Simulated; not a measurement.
Input and output for AgF (CsCl type): DFT, LDA, all-electron LAPW, scalar-relativistic. This run: CsCl relaxed under pressure.

The cell comes from a relaxation on PAW files under the same functional, begun from a prototype that needn't be the stable phase.

Command: `dft run input.yaml --threads 2 --pin off --max-ram 5120MiB --backend cpu --events-out ev --progress --plain --runs-dir out` It took 8.4 s on 2 threads of AMD EPYC 9R45 96-Core Processor (Zen 5), with other jobs on the host, peak memory 0.76 GiB.

```yaml
crystal:
  lattice:
    - [2.2971867685, 0.0, 0.0]
    - [0.0, 2.2971867685, 0.0]
    - [0.0, 0.0, 2.2971867685]
  atoms:
    - { symbol: Ag, position: [0.0, 0.0, 0.0] }
    - { symbol: F, position: [0.5, 0.5, 0.5] }
kpoints:
  mp_grid: { grid: [16, 16, 16] }
scf:
  occupations: { method: fermi_dirac, width: 0.1 }
hamiltonian:
  xc: lda
  pseudopotentials: { kind: all_electron, lapw: { basis_error: 0.0005 } }
output:
  forces: true
  stress: true
  eigenvalues: true
relax:
  f_tol: 0.005
  max_steps: 12
  cell: { p_target: 500.0, stress_tol: 0.25 }
```

Output:

```
The last accepted step is kept in <dir> (removed where the run ends without a failure and the disk answers)
LAPW: plane waves up to 11.534 Å⁻¹, error target 5.0e-4 eV per atom; small_component_spin mean_spin; F in spheres of 0.870 Å, 9 of its electrons in bands, Dirac shells []; Ag in spheres of 1.059 Å, 37 of its electrons in bands, Dirac shells [] (how accurate: hamiltonian.pseudopotentials.lapw.basis_error, Limitations)
Engine: dft
Pseudopotentials: kind: all_electron
Pseudopotential: Ag, LAPW, valence charge 37, lapw/all_electron/scalar/gaussian/Ag, Koelling and Harmon's equation, gaussian nucleus
Pseudopotential: F, LAPW, valence charge 9, lapw/all_electron/scalar/gaussian/F, Koelling and Harmon's equation, gaussian nucleus
Functional definition: SPW92
  exchange = slater_x
  correlation = pw_c
Crystal: 2 atoms, lattice volume = 12.122 Å³
Basis set: ecut = 506.8774670865592 eV, 305 PW (Γ), exchange–correlation at level 2
Bands: 28, of which v1, the nominal top of the filled ones, is band 23 counted from 1 (22 counted from 0)
Symmetry: 48 space group operations
Space group: Pm-3m (ITA 221), of the structure as read, at distance tolerance 2.3e-5 Å
k-points: 165 of 4096
Non-local potential: Ag, projectors of the file, none
Non-local potential: F, projectors of the file, none
Initial density: superposition of atomic densities (chi_scale 0.1, normalization cell, long waves kept (reshape's long-wave potential 0.00 eV rms))
Initial wavefunctions: plane waves of lowest kinetic energy (no species holds an atomic orbital)
Functional: x = slater, c = lda
iter 1 solved again at ethr=1.38e-3 eV; its pass at ethr=1.00e-1 eV (dr2=6.36e-1 eV) is discarded
SCF iter   1: F=—  HF=-147218.395399 eV  |F-HF|=—  |Δ(HF+E_count)|=         —  Δρ=8.82e-2  dr2=6.36e-1  ethr=1.38e-3  ⟨swp⟩=2.1  Hψ=29415  notcnv=0
preconditioner: auto → none  [insulator: Δε(μ)=0.228 eV  Ē_g=26.671 eV  σ=0.100 eV  W_gap=0.52  n_scr=6 (ndim 8)  ℏωp=45.2 eV  f_vac=0.000  D(μ)=0.02/eV (n_scr^D=0)  ε∞_Penn≈3.9]
iter 2 solved again at ethr=4.45e-5 eV; its pass at ethr=1.38e-3 eV (dr2=2.05e-2 eV) is discarded
SCF iter   2: F=—  HF=-147217.574351 eV  |F-HF|=—  |Δ(HF+E_count)|=   8.21e-1  Δρ=1.37e-2  dr2=2.05e-2  ethr=4.45e-5  ⟨swp⟩=2.0  Hψ=24085  notcnv=0
SCF iter   3: F=—  HF=-147217.499151 eV  |F-HF|=—  |Δ(HF+E_count)|=   7.52e-2  Δρ=9.63e-3  dr2=6.95e-3  ethr=4.45e-5  ⟨swp⟩=3.0  Hψ=14614  notcnv=0
SCF iter   4: F=—  HF=-147217.495766 eV  |F-HF|=—  |Δ(HF+E_count)|=         —  Δρ=3.50e-3  dr2=7.12e-4  ethr=1.51e-5  ⟨swp⟩=2.0  Hψ=13204  notcnv=0
the basis was enlarged: its passes take 656.9 KiB over the memory plan, 2 of 2 planned eigensolver slots
SCF iter   5: F=—  HF=-147217.495346 eV  |F-HF|=—  |Δ(HF+E_count)|=   4.20e-4  Δρ=3.12e-4  dr2=4.21e-6  ethr=1.55e-6  ⟨swp⟩=2.0  Hψ=13204  notcnv=0
SCF iter   6: F=-147217.495347 eV  HF=-147217.495347 eV  |F-HF|=1.32e-8  |Δ(HF+E_count)|=   3.18e-7  Δρ=3.30e-5  dr2=5.19e-8  ethr=9.14e-9  ⟨swp⟩=2.0  Hψ=13204  notcnv=0
SCF 1 converged in 6 iterations: F = -147217.495347 eV  dr2 = 5.19e-8
relax step   1: F+E_penalty+E_count = -147217.49534679 eV  Δ(F+E_penalty+E_count) = +0.000e0 eV  max|allowed force component| = 1.972e-30 eV/Å  Δτ_max = 0.0000 Å  P = +499.893 GPa  Ω = 12.122 Å³  (6 SCF iters, accepted)
Initial density: handed on by an earlier stage of this run
Initial wavefunctions: those handed on with the density
iter 1 solved again at ethr=1.12e-10 eV; its pass at ethr=1.00e-1 eV (dr2=5.15e-8 eV) is discarded
SCF iter   1: F=—  HF=-147217.495347 eV  |F-HF|=—  |Δ(HF+E_count)|=         —  Δρ=3.31e-5  dr2=5.19e-8  ethr=1.12e-10  ⟨swp⟩=3.6  Hψ=22255  notcnv=0
preconditioner: auto → none  [insulator: Δε(μ)=0.638 eV  Ē_g=26.138 eV  σ=0.100 eV  W_gap=0.80  n_scr=6 (ndim 8)  ℏωp=45.2 eV  f_vac=0.000  D(μ)=0.00/eV (n_scr^D=0)  ε∞_Penn≈4.0]
SCF iter   2: F=-147217.495347 eV  HF=-147217.495347 eV  |F-HF|=2.91e-10  |Δ(HF+E_count)|=   4.51e-9  Δρ=1.36e-5  dr2=7.64e-9  ethr=1.12e-10  ⟨swp⟩=2.0  Hψ=13204  notcnv=0
SCF 2 converged in 2 iterations: F = -147217.495347 eV  dr2 = 7.64e-9
relax step   2: F+E_penalty+E_count = -147217.49534680 eV  Δ(F+E_penalty+E_count) = -1.196e-8 eV  max|allowed force component| = 4.667e-30 eV/Å  Δτ_max = 0.0000 Å  P = +499.897 GPa  Ω = 12.122 Å³  stress off target by 1.03e-1 GPa  SCF on the basis re-selected at this cell (its energy is not comparable with the rows above)  (2 SCF iters)
basis re-selected at this cell: Δ(F+E_penalty+E_count) = -1.196e-8 eV, ΔP = +0.003 GPa vs the last step (what re-selecting the basis moved, after the strain that the cell walked since its last selection, with what the two solves' SCF thresholds leave and, on support functions, any second-order correction that the steps lacked; it is no measure of the basis error at this ecutwfc). This SCF's stress stands 1.03e-1 GPa from its target on what of the cell is left free (relax.cell.stress_tol is 2.50e-1 GPa) and its largest allowed force component is 4.67e-30 eV/Å (relax.f_tol is 5.00e-3 eV/Å): within both
SCF converged after 2 iterations
Free energy (F): -147217.495347 eV
Harris-Foulkes:  -147217.495347 eV  (|F-HF|=2.91e-10)
Internal energy: -147217.495182 eV  (E = F + TS)
E sigma→0 (E₀):  -147217.495264 eV
Entropy (-TS):   -0.000165 eV (-0.082 meV/atom)
Fermi energy:    36.408844 eV
--- Per-component energies (eV) ---
  E_band       = -8553.518414
  E_kinetic    = 153867.017774
  E_xc         = -4221.523582
  E_electrostatic = -296862.989374  (all electrons and nuclei)
  E_smearing   = -0.000165  (= −TS)
  E_closure    = 0.000000  (closes the sum)
  E_atoms      = -147219.315235  (free atoms, spherical and without spin; not in F)
  Σ components = -147217.495347   (vs F -147217.495347, Δ=0.00e0)
  Basis errors (estimates in eV, not in F): energy 1.3e-4 per atom: plane waves 1.2e-4 (6.6e-5 summed), levels above the bands 4.4e-99, relativity 2.4e-8, radial functions 1.1e-5, core shells 4.8e-12; eigenvalues (radial functions only) 1.6e-6; not estimated: angular momenta, meshes, grids; target (lapw.basis_error) 5.0e-4; muffin-tin radii F 0.870 Å, Ag 1.059 Å
--- Forces (eV/Å), atoms counted from 1 ---
  atom   1  Ag    -0.00000000     0.00000000    -0.00000000
  atom   2  F     -0.00000000     0.00000000     0.00000000
  max |Σ_I F_I| component: 1.91e-29 eV/Å
--- Stress (GPa, compression-positive) ---
      499.896637      -0.000000       0.000000
       -0.000000     499.896637       0.000000
        0.000000       0.000000     499.896637
  P = ⅓ Tr σ = 499.8966 GPa (4998.966 kbar)
--- Band table (eV; the first three rows and the last of 165) ---
  k-point 0: bands = ["-642.0571", "-616.5045", "-516.6851", "-516.6851", "-516.6851", "-318.5301", "-318.5301", "-318.4967", "-318.4967", "-318.4967", "-56.1988", "-19.4506", "-19.4506", "-19.4506", "5.5790", "25.6035", "25.6035", "27.5488", "27.5488", "27.5488", "33.2610", "33.2610", "33.2610", "36.5538", "56.8191", "56.8191", "61.5227", "61.5227"]
  k-point 1: bands = ["-642.0571", "-616.5045", "-516.6851", "-516.6851", "-516.6851", "-318.5301", "-318.5301", "-318.4967", "-318.4967", "-318.4967", "-56.1934", "-19.4986", "-19.4463", "-19.4463", "5.6460", "25.4357", "25.6397", "27.4398", "27.4398", "27.6273", "33.2748", "33.3437", "33.3437", "36.8226", "56.2218", "56.7013", "61.3848", "61.3848"]
  k-point 2: bands = ["-642.0571", "-616.5045", "-516.6851", "-516.6851", "-516.6851", "-318.5301", "-318.5301", "-318.4967", "-318.4967", "-318.4967", "-56.1780", "-19.6342", "-19.4341", "-19.4341", "5.8396", "24.8503", "25.7442", "27.1443", "27.1443", "28.0345", "33.3142", "33.5677", "33.5677", "37.5326", "54.8539", "56.2652", "60.8635", "60.8635"]
  k-point 164: bands = ["-642.0571", "-616.5045", "-516.6851", "-516.6851", "-516.6851", "-318.5301", "-318.5301", "-318.4967", "-318.4967", "-318.4967", "-55.7866", "-20.2759", "-20.2759", "-20.2759", "9.0903", "20.3606", "20.3606", "20.3606", "35.7006", "35.7006", "35.9154", "35.9154", "35.9154", "45.4449", "45.4449", "45.4449", "63.0473", "64.3765"]
--- Relaxed structure (1 steps of the walk, 1 accepted, 1 SCFs on fresh bases) ---
  F+E_penalty+E_count = -147217.49534680 eV   max|allowed force component| = 4.667e-30 eV/Å   (the final SCF, on the basis selected at the relaxed cell)
  cell:  # Å, volume = 12.1224 Å³
    - [2.2971867685, 0.0, 0.0]
    - [0.0, 2.2971867685, 0.0]
    - [0.0, 0.0, 2.2971867685]
  atoms:
    - { symbol: Ag, position: [0.0, 0.0, 0.0] }
    - { symbol: F, position: [0.5, 0.5, 0.5] }
```

Next run (zincblende relaxed under pressure), as changes to the input before:

```diff
   lattice:
-    - [2.2971867685, 0.0, 0.0]
-    - [0.0, 2.2971867685, 0.0]
-    - [0.0, 0.0, 2.2971867685]
+    - [0.0, 1.9374358104, 1.9374358104]
+    - [1.9374358104, 0.0, 1.9374358104]
+    - [1.9374358104, 1.9374358104, 0.0]
   atoms:
-    - { symbol: F, position: [0.5, 0.5, 0.5] }
+    - { symbol: F, position: [0.25, 0.25, 0.25] }
 kpoints:
-  mp_grid: { grid: [16, 16, 16] }
+  mp_grid: { grid: [17, 17, 17] }
 scf:
```

Results part of the output:

```
basis re-selected at this cell: Δ(F+E_penalty+E_count) = +1.659e-9 eV, ΔP = +0.001 GPa vs the last step (what re-selecting the basis moved, after the strain that the cell walked since its last selection, with what the two solves' SCF thresholds leave and, on support functions, any second-order correction that the steps lacked; it is no measure of the basis error at this ecutwfc). This SCF's stress stands 2.19e-1 GPa from its target on what of the cell is left free (relax.cell.stress_tol is 2.50e-1 GPa) and its largest allowed force component is 1.18e-15 eV/Å (relax.f_tol is 5.00e-3 eV/Å): within both
SCF converged after 2 iterations
Free energy (F): -147213.199374 eV
Harris-Foulkes:  -147213.199374 eV  (|F-HF|=5.24e-10)
Internal energy: -147213.175724 eV  (E = F + TS)
E sigma→0 (E₀):  -147213.187549 eV
Entropy (-TS):   -0.023650 eV (-11.825 meV/atom)
Fermi energy:    30.569379 eV
--- Per-component energies (eV) ---
  E_band       = -8856.824147
  E_kinetic    = 153886.492989
  E_xc         = -4220.606933
  E_electrostatic = -296879.061780  (all electrons and nuclei)
  E_smearing   = -0.023650  (= −TS)
  E_closure    = 0.000000  (closes the sum)
  E_atoms      = -147219.315235  (free atoms, spherical and without spin; not in F)
  Σ components = -147213.199374   (vs F -147213.199374, Δ=0.00e0)
  Basis errors (estimates in eV, not in F): energy 2.2e-4 per atom: plane waves 2.0e-4 (1.2e-4 summed), levels above the bands 7.7e-102, relativity 8.0e-8, radial functions 1.8e-5, core shells 2.7e-10; eigenvalues (radial functions only) 5.0e-7; not estimated: angular momenta, meshes, grids; target (lapw.basis_error) 5.0e-4; muffin-tin radii F 0.735 Å, Ag 0.893 Å
--- Forces (eV/Å), atoms counted from 1 ---
  atom   1  Ag    -0.00000000     0.00000000     0.00000000
  atom   2  F      0.00000000    -0.00000000    -0.00000000
  max |Σ_I F_I| component: 5.92e-16 eV/Å
--- Stress (GPa, compression-positive) ---
      500.218505       0.000000      -0.000000
        0.000000     500.218505       0.000000
       -0.000000       0.000000     500.218505
  P = ⅓ Tr σ = 500.2185 GPa (5002.185 kbar)
--- Band table (eV; the first three rows and the last of 165) ---
  k-point 0: bands = ["-648.6626", "-623.1950", "-523.2901", "-523.2901", "-523.2901", "-325.1253", "-325.1253", "-325.1253", "-325.1216", "-325.1216", "-62.6890", "-26.3513", "-26.3513", "-26.3513", "-0.7283", "15.3242", "15.3242", "15.3242", "24.2423", "24.2423", "26.6089", "30.6132", "30.6132", "30.6132", "47.2301", "47.2301", "47.2301", "51.0507"]
  k-point 1: bands = ["-648.6626", "-623.1950", "-523.2901", "-523.2901", "-523.2901", "-325.1253", "-325.1253", "-325.1253", "-325.1216", "-325.1216", "-62.6871", "-26.3697", "-26.3537", "-26.3537", "-0.6947", "15.3091", "15.3596", "15.3596", "24.2107", "24.2107", "26.8052", "30.4980", "30.6170", "30.6170", "46.3732", "47.3253", "47.3253", "51.6187"]
  k-point 2: bands = ["-648.6626", "-623.1950", "-523.2901", "-523.2901", "-523.2901", "-325.1253", "-325.1253", "-325.1253", "-325.1216", "-325.1216", "-62.6818", "-26.4223", "-26.3606", "-26.3606", "-0.6004", "15.2869", "15.4594", "15.4594", "24.1364", "24.1364", "27.3227", "30.2092", "30.6066", "30.6066", "44.6491", "47.5954", "47.5954", "52.5133"]
  k-point 164: bands = ["-648.6626", "-623.1950", "-523.2901", "-523.2901", "-523.2901", "-325.1253", "-325.1253", "-325.1253", "-325.1216", "-325.1216", "-62.6164", "-26.7844", "-26.6283", "-26.5293", "0.3801", "15.6868", "17.1975", "18.0388", "22.7536", "23.7833", "25.7482", "27.4249", "29.1320", "39.6848", "40.5799", "43.1384", "44.0099", "55.6197"]
--- Relaxed structure (1 steps of the walk, 1 accepted, 1 SCFs on fresh bases) ---
  F+E_penalty+E_count = -147213.19937415 eV   max|allowed force component| = 1.184e-15 eV/Å   (the final SCF, on the basis selected at the relaxed cell)
  cell:  # Å, volume = 14.5449 Å³
    - [0.0, 1.9374358104, 1.9374358104]
    - [1.9374358104, 0.0, 1.9374358104]
    - [1.9374358104, 1.9374358104, 0.0]
  atoms:
    - { symbol: Ag, position: [0.0, 0.0, 0.0] }
    - { symbol: F, position: [0.24999999999999997, 0.24999999999999997, 0.24999999999999997] }
```

Next run (single point at the cell that PAW relaxed from the wurtzite type at 500 GPa), as changes to the input before:

```diff
   lattice:
-    - [0.0, 1.9374358104, 1.9374358104]
-    - [1.9374358104, 0.0, 1.9374358104]
-    - [1.9374358104, 1.9374358104, 0.0]
+    - [2.9879368672, 0.0, 0.0]
+    - [-1.4939684336, 2.5876292319, 0.0]
+    - [0.0, 0.0, 3.6379662057]
   atoms:
-    - { symbol: Ag, position: [0.0, 0.0, 0.0] }
-    - { symbol: F, position: [0.25, 0.25, 0.25] }
+    - { symbol: Ag, position: [0.3333333333, 0.6666666667, -0.0620003773] }
+    - { symbol: Ag, position: [0.6666666667, 0.3333333333, 0.4379996227] }
+    - { symbol: F, position: [0.3333333333, 0.6666666667, 0.4380003773] }
+    - { symbol: F, position: [0.6666666667, 0.3333333333, 0.9380003773] }
 kpoints:
-  mp_grid: { grid: [17, 17, 17] }
+  mp_grid: { grid: [13, 13, 7] }
 scf:
   eigenvalues: true
-relax:
-  f_tol: 0.005
-  max_steps: 12
-  cell: { p_target: 500.0, stress_tol: 0.25 }
+  populations: true
```

Command: `dft run input.yaml --threads 2 --pin off --max-ram 5120MiB --backend cpu --events-out ev --progress --plain --runs-dir out` It took 16 s on 2 threads of AMD EPYC 9R45 96-Core Processor (Zen 5) (shared host), peak memory 1 GiB.

Results part of the output:

```
Warning: the atoms were moved onto the symmetric positions of the space group found under crystal.symmetry.tolerance 1.0e-5 (fractional; no operation is sought that the atoms, as they stand in a round, miss by more than twice it, and no atom is moved by as much as it), and the run uses the moved positions. Before a round's move an operation carried an atom to 2.75e-6 Å from where it should land, t
SCF 1 converged in 8 iterations: F = -294428.047935 eV  dr2 = 2.79e-10
SCF converged after 8 iterations
Free energy (F): -294428.047935 eV
Harris-Foulkes:  -294428.047935 eV  (|F-HF|=7.57e-10)
Internal energy: -294428.006915 eV  (E = F + TS)
E sigma→0 (E₀):  -294428.027425 eV
Entropy (-TS):   -0.041020 eV (-10.255 meV/atom)
Fermi energy:    31.694449 eV
--- Per-component energies (eV) ---
  E_band       = -17609.835178
  E_kinetic    = 307764.872509
  E_xc         = -8442.093039
  E_electrostatic = -593750.786385  (all electrons and nuclei)
  E_smearing   = -0.041020  (= −TS)
[... lines left out ...]
       -0.000000     500.326703       0.000000
        0.000000       0.000000     499.586511
  P = ⅓ Tr σ = 500.0800 GPa (5000.800 kbar)
--- Band table (eV; the first three rows and the last of 84) ---
  k-point 0: bands = ["-647.4670", "-647.4670", "-622.2756", "-622.2756", "-522.1055", "-522.1055", "-522.0893", "-522.0893", "-522.0893", "-522.0893", "-323.9339", "-323.9339", "-323.9339", "-323.9339", "-323.9231", "-323.9231", "-323.9156", "-323.9156", "-323.9156", "-323.9156", "-61.5239", "-61.3648", "-25.7828", "-25.3918", "-25.3918", "-25.1315", "-25.1315", "-25.0324", "0.1188", "0.6446", "16.8490", "16.8490", "16.8926", "16.8926", "18.3592", "20.9044", "23.2854", "23.2854", "25.1453", "26.9123", "26.9123", "28.5240", "28.8896", "31.0820", "31.0820", "31.3175", "31.3175", "39.0039", "39.2551", "46.9875", "46.9875", "49.3617", "49.3617", "50.1209", "50.1209", "51.7781"]
  k-point 1: bands = ["-647.4670", "-647.4670", "-622.2756", "-622.2756", "-522.1055", "-522.1055", "-522.0893", "-522.0893", "-522.0893", "-522.0893", "-323.9339", "-323.9339", "-323.9339", "-323.9339", "-323.9231", "-323.9231", "-323.9156", "-323.9156", "-323.9156", "-323.9156", "-61.5160", "-61.3727", "-25.7514", "-25.3789", "-25.3789", "-25.1444", "-25.1444", "-25.0758", "0.2457", "0.7229", "16.7538", "16.7538", "16.8152", "16.8152", "17.9076", "19.7146", "23.6383", "23.6383", "26.0885", "26.9450", "26.9450", "29.1141", "29.2197", "31.0975", "31.0975", "31.3005", "31.3005", "37.2421", "41.6311", "46.5813", "46.5813", "47.0371", "47.0371", "51.8502", "52.9591", "52.9591"]
  k-point 2: bands = ["-647.4670", "-647.4670", "-622.2756", "-622.2756", "-522.1055", "-522.1055", "-522.0893", "-522.0893", "-522.0893", "-522.0893", "-323.9339", "-323.9339", "-323.9339", "-323.9339", "-323.9231", "-323.9231", "-323.9156", "-323.9156", "-323.9156", "-323.9156", "-61.4940", "-61.3948", "-25.6604", "-25.3427", "-25.3427", "-25.1938", "-25.1804", "-25.1804", "0.5557", "0.8923", "16.5685", "16.5685", "16.6400", "16.6400", "17.0117", "17.9223", "24.5314", "24.5314", "26.8934", "26.8934", "27.1935", "29.2724", "31.1369", "31.1369", "31.1824", "31.2618", "31.2618", "36.0060", "44.6501", "45.1948", "45.1948", "45.6224", "45.6224", "51.9073", "55.9913", "55.9913"]
  k-point 83: bands = ["-647.4670", "-647.4670", "-622.2756", "-622.2756", "-522.1055", "-522.1055", "-522.0893", "-522.0893", "-522.0893", "-522.0893", "-323.9339", "-323.9339", "-323.9339", "-323.9339", "-323.9231", "-323.9231", "-323.9156", "-323.9156", "-323.9156", "-323.9156", "-61.4325", "-61.4290", "-25.7864", "-25.7749", "-25.4037", "-25.3135", "-25.0699", "-25.0573", "1.6412", "1.6517", "15.7793", "15.7936", "17.7014", "17.7026", "18.4233", "18.5645", "23.5575", "23.7624", "25.9063", "26.7462", "27.4282", "27.4649", "27.6564", "27.7030", "31.7823", "31.8161", "38.7085", "39.5490", "40.6914", "41.0715", "44.0357", "44.3344", "51.9365", "52.2805", "52.3849", "52.9125"]
--- Löwdin populations: 4 sites ---
  site symbol       q [e]
     0     Ag     46.2066
     1     Ag     46.2066
     2      F      9.6117
     3      F      9.6117
  spilling = 0.003245 (of n_electrons = 112.000000)
```
